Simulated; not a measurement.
Theory: DFT PBE, scalar-relativistic, plane waves, PAW. All cells share a 420 eV cutoff and Γ-centred k meshes spaced about 0.3 Å⁻¹ or finer (0.25 for metals, 2π included). No spin polarisation.

All energies are static (0 K, no zero-point motion).

Two forms of K2NaLaN2 were relaxed alike.

A.

Space group Imm2 (No. 44). a = 7.091 Å, b = 7.226 Å, c = 6.805 Å, α = 90.00°, β = 90.00°, γ = 90.00°
```csv
atom,site,symmetry,x,y,z
K,4d,m..,0.0000,0.2459,0.3631
Na,2b,mm2,0.5000,0.0000,0.4501
La,2a,mm2,0.0000,0.0000,0.8228
N,4c,.m.,0.2735,0.5000,0.1255
```

B.

Space group P4mm (No. 99). a = 4.630 Å, b = 4.630 Å, c = 8.506 Å, α = 90.00°, β = 90.00°, γ = 90.00°
```json
{"atom": "K", "site": "1b", "symmetry": "4mm", "x": "0.5000", "y": "0.5000", "z": "0.7543"}
{"atom": "K", "site": "1a", "symmetry": "4mm", "x": "0.0000", "y": "0.0000", "z": "0.3147"}
{"atom": "Na", "site": "1a", "symmetry": "4mm", "x": "0.0000", "y": "0.0000", "z": "0.9630"}
{"atom": "La", "site": "1b", "symmetry": "4mm", "x": "0.5000", "y": "0.5000", "z": "0.1368"}
{"atom": "N", "site": "2c", "symmetry": "2mm.", "x": "0.5000", "y": "0.0000", "z": "0.0590"}
```

Question: Which would you expect to be lower, and how large is the difference?

Answer: B is lower, by 65 meV/atom. A has space group Imm2 (No. 44), 29.1 Å³/atom and no gap on its mesh; B has space group P4mm (No. 99), 30.4 Å³/atom and no gap. Counting N atoms around K, La and Na (those within 1.25 times the shortest such distance or 1.15 times the sum of covalent radii; the shortest distance is added where it is long for a bond; a slash parts the counts of unlike sites), A has K 4, Na 2, La 2 and B has K 4/4 from 3.5 Å, Na 4, La 4. The lower one is the more open, so pressure narrows the difference. Both come from trial cells of a structure search, whose lowest cell (Cm, 32.5 Å³/atom) lies 172 meV/atom below the lower of the two.

The zero gap of Imm2 may come from the functional, which often closes small gaps, or the cell may be a true semimetal. A magnetic state wasn't ruled out in cells without spin, among them P4mm. Cells relaxed within their symmetry can be saddle points. Some structure types and database cells were kept out of the candidates from the start, so a known form may be missing.

Timing: 3 of the runs behind this (PBE cell relaxation; inputs of 6 atoms) needed 2.2 to 14 min of wall time each, on one thread of Arm Neoverse V1. Launch command: `dft run input.yaml --threads 1 --pin off --max-ram 2560MiB --backend cpu --events-out ev --progress --plain --runs-dir out`. The hosts were shared with other jobs. The program was a development build.
